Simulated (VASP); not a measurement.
A VASP 6.6.1 single-point calculation on CaF₂

INCAR

```
ISIF = 2
EDIFF = 1E-7
GGA = PE
LASPH = .TRUE.
LREAL = .FALSE.
NSW = 0
PREC = Accurate
LCHARG = .FALSE.
IBRION = -1
ENCUT = 520
NELM = 120
NBANDS = 19
SIGMA = 0.02
ISMEAR = -1
LWAVE = .FALSE.
ALGO = Fast
```

KPOINTS

```
KPOINTS created by Atomic Simulation Environment
0
Gamma
8 8 8
0 0 0
```

POSCAR

```
Ca F
 1.0000000000000000
     0.1517841601000000    2.7625934150000000    2.7625934150000000
     2.7625934150000000    0.1517841601000000    2.7625934150000000
     2.7625934150000000    2.7625934150000000    0.1517841601000000
 Ca  F
   1   2
Cartesian
 -0.0000000000000000 -0.0000000000000000 -0.0000000000000000
  1.4008631160213505  1.4008631160213505  1.4008631160213505
  4.2761078740786491  4.2761078740786491  4.2761078740786491
```

The recommended PBE PAW datasets give the neutral cell 24 valence electrons.

Command

```
mpirun -np 1 vasp_std
```

Problem. Predict the outcome of this run.

Solution. It converged. Results: gap between bands v and c on the k mesh 7.60 eV; least direct gap on the k mesh 7.79 eV; pressure 8.0 GPa; largest force 0.03 eV/Å. Band v is the last that the valence electrons fill when counted band by band, and c is the next.

OSZICAR

```
N       E                     dE             d eps       ncg     rms          rms(c)
DAV:   1     0.212748893733E+03    0.21275E+03   -0.13701E+04  2470   0.129E+03
DAV:   2    -0.739055791578E+01   -0.22014E+03   -0.21161E+03  2867   0.349E+02
DAV:   3    -0.181478679689E+02   -0.10757E+02   -0.10709E+02  2871   0.815E+01
DAV:   4    -0.185179040696E+02   -0.37004E+00   -0.36931E+00  3754   0.120E+01
DAV:   5    -0.185207525659E+02   -0.28485E-02   -0.28484E-02  2792   0.119E+00    0.799E+00
RMM:   6    -0.171907483087E+02    0.13300E+01   -0.42840E+00  2659   0.129E+01    0.282E+00
RMM:   7    -0.172005032679E+02   -0.97550E-02   -0.19794E-01  3033   0.343E+00    0.178E+00
RMM:   8    -0.172200446968E+02   -0.19541E-01   -0.60613E-02  2850   0.261E+00    0.422E-01
RMM:   9    -0.172186015265E+02    0.14432E-02   -0.17610E-02  3347   0.906E-01    0.170E-01
RMM:  10    -0.172197395755E+02   -0.11380E-02   -0.48866E-03  3878   0.352E-01    0.923E-02
RMM:  11    -0.172206820379E+02   -0.94246E-03   -0.28282E-03  3518   0.290E-01    0.352E-02
RMM:  12    -0.172208019519E+02   -0.11991E-03   -0.11494E-03  3910   0.155E-01    0.240E-02
RMM:  13    -0.172208330761E+02   -0.31124E-04   -0.34448E-04  3821   0.916E-02    0.164E-02
RMM:  14    -0.172208522155E+02   -0.19139E-04   -0.15319E-04  4292   0.477E-02    0.935E-03
RMM:  15    -0.172208596890E+02   -0.74734E-05   -0.53195E-05  4200   0.283E-02    0.582E-03
RMM:  16    -0.172208626910E+02   -0.30020E-05   -0.21021E-05  4202   0.179E-02    0.351E-03
RMM:  17    -0.172208639790E+02   -0.12880E-05   -0.82018E-06  3938   0.132E-02    0.345E-04
RMM:  18    -0.172208644605E+02   -0.48151E-06   -0.37715E-06  3581   0.769E-03    0.687E-04
RMM:  19    -0.172208647579E+02   -0.29748E-06   -0.16904E-06  2995   0.511E-03    0.233E-04
RMM:  20    -0.172208649097E+02   -0.15176E-06   -0.85045E-07  2625   0.354E-03    0.799E-05
RMM:  21    -0.172208649766E+02   -0.66877E-07   -0.46084E-07  2270   0.248E-03
   1 F= -.17220865E+02 E0= -.17220865E+02  d E =-.106314E-10
```

On sound settings PBE gives a gap of 7.60 eV on its mesh and a pressure of 8.0 GPa for the intended cell.

Run time: the VASP run behind this (3 atoms in its input) took 1.7 min on one MPI rank of Intel Xeon Platinum 8488C. The host was shared with other jobs.
